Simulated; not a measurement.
Level of theory: DFT PBE, scalar-relativistic, plane waves, PAW. All cells share a 420 eV cutoff and Γ-centred k meshes spaced about 0.3 Å⁻¹ or finer (0.25 for metals, 2π included). No spin polarisation in the final relaxations.

All energies are static (0 K, no zero-point motion). All come from trial cells, and lower structures may exist.

Question: Order these relaxed structures of LaHfO by energy, lowest first, with the energy over the lowest of them.
A.

Space group P4/mmm (No. 123). a = 3.720 Å, b = 3.720 Å, c = 4.300 Å, α = 90.00°, β = 90.00°, γ = 90.00°
```
atom  site  symmetry       x       y       z
  La    1d     4/mmm  0.5000  0.5000  0.5000
  Hf    1a     4/mmm  0.0000  0.0000  0.0000
   O    1b     4/mmm  0.0000  0.0000  0.5000
```

B.

Space group P-6m2 (No. 187). a = 3.623 Å, b = 3.623 Å, c = 5.747 Å, α = 90.00°, β = 90.00°, γ = 120.00°
```
atom  site  symmetry       x       y       z
  La    1f      -6m2  0.6667  0.3333  0.5000
  Hf    1c      -6m2  0.3333  0.6667  0.0000
   O    1e      -6m2  0.6667  0.3333  0.0000
```

Answer: A (0 meV/atom), B (167 meV/atom). Forms: A P4/mmm; B P-6m2. Counting O atoms around Hf and La (those within 1.25 times the shortest such distance or 1.15 times the sum of covalent radii, 1.27 where that leaves under three): A has La 4, Hf 2; B has La 2, Hf 3.

These runs have no spin–orbit coupling, which can matter for Hf. In P4/mmm, P-6m2 an odd number of electrons in the primitive cell allows no gap without spin; a larger cell or a magnetic state could open one. A magnetic state wasn't ruled out in cells without spin, among them P4/mmm, P-6m2. The P4/mmm cell has imaginary phonons, to 50i cm⁻¹, and moving its atoms led to a cell 11 meV/atom lower. Without a clear test, and held by symmetry: P-6m2.

Some types were kept out of the candidates beforehand, so the set may lack a known form.

Run times: 4 of the runs behind this (PBE cell relaxation; inputs of 3 atoms) needed 50 to 90 s of wall time each, on one thread of Intel Xeon Platinum 8259CL (Skylake/Cascade Lake). Launch command: `dft run input.yaml --threads 1 --pin off --max-ram 2560MiB --backend cpu --events-out ev --progress --plain --runs-dir out`. The hosts were shared with other jobs. The program was a development build.
